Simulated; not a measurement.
Start of a relaxation of TaTi3N4:

```cif
data_structure
_symmetry_space_group_name_H-M 'P-6m2'
_symmetry_Int_Tables_number 187
_cell_length_a 6.1882
_cell_length_b 6.1882
_cell_length_c 3.0362
_cell_angle_alpha 90.000
_cell_angle_beta 90.000
_cell_angle_gamma 120.000
_cell_volume 100.69
loop_
_atom_site_label
_atom_site_type_symbol
_atom_site_symmetry_multiplicity
_atom_site_Wyckoff_symbol
_atom_site_fract_x
_atom_site_fract_y
_atom_site_fract_z
_atom_site_occupancy
Ti1 Ti 3 k 0.16667 0.33333 0.50000 1
Ta1 Ta 1 f 0.66667 0.33333 0.50000 1
N1 N 1 a 0.00000 0.00000 0.00000 1
N2 N 3 j 0.00000 0.50000 0.00000 1
```

Computed with an electronic-structure code, DFT PBE, scalar-relativistic, plane waves, PAW. Cutoff 420 eV, Gaussian smearing, Γ-centred meshes. Cell and atoms relax first on a coarse mesh and then on a finer one. In between, the cell is made exact in the group found at 0.06 Å. In metals the finer mesh still leaves noise of several meV/atom or more. The steps can't lower the symmetry of their start. Collinear spin, starting moments Ti 1.0 (×3) μB.

A guess keeps its type if space group and coordination stay and the shape of the cell changes little (axis ratios within about 15 %, angles within 6°); the volume may change.

Task: Will the relaxed cell still be of the starting type?

Result: It keeps its type. The symmetry stays P-6m2 (No. 187). The volume per atom shrinks by 19.4 %, from 12.6 to 10.2 Å³. The shortest distance goes from 2.34 Å (Ta–N and Ti–N) to 2.15 Å (Ti–N). The ratio c/a of the conventional cell changes by a factor of 0.96. Counting neighbours within 15 % of an atom's shortest distance, the start has N 6, Ta 6, Ti 6 and the end N 6, Ta 6, Ti 6.

Formation energies are uncorrected and refer to the elements' standard structures at the same level (N₂ as a molecule).

Task: At what energy does it end?

Result: −1.30 eV/atom.

The last run used collinear spin, a 6×6×14 mesh (in the run's order of axes) for its 8-atom cell and Gaussian smearing of 0.10 eV. These runs have no spin–orbit coupling, which can matter for Ta. The magnetic state reached may not be the lowest. A structure relaxed within its symmetry needn't be a true minimum. Another cell of TaTi3N4 relaxed alike, in P-6m2, lies 26 meV/atom lower, so this cell isn't the stable form at this level.

Wall-clock times with 8 atoms in the input, where recorded: PBE single point, 13 s; PBE cell relaxation (3 runs), 70 s to 4.3 min each. They ran on one thread of Intel Xeon 6975P-C (Granite Rapids). Launch command: `dft run input.yaml --threads 1 --pin off --max-ram 2560MiB --backend cpu --events-out ev --progress --plain --runs-dir out`. This isn't a like-for-like benchmark. The hosts were shared, and the program was a development build.
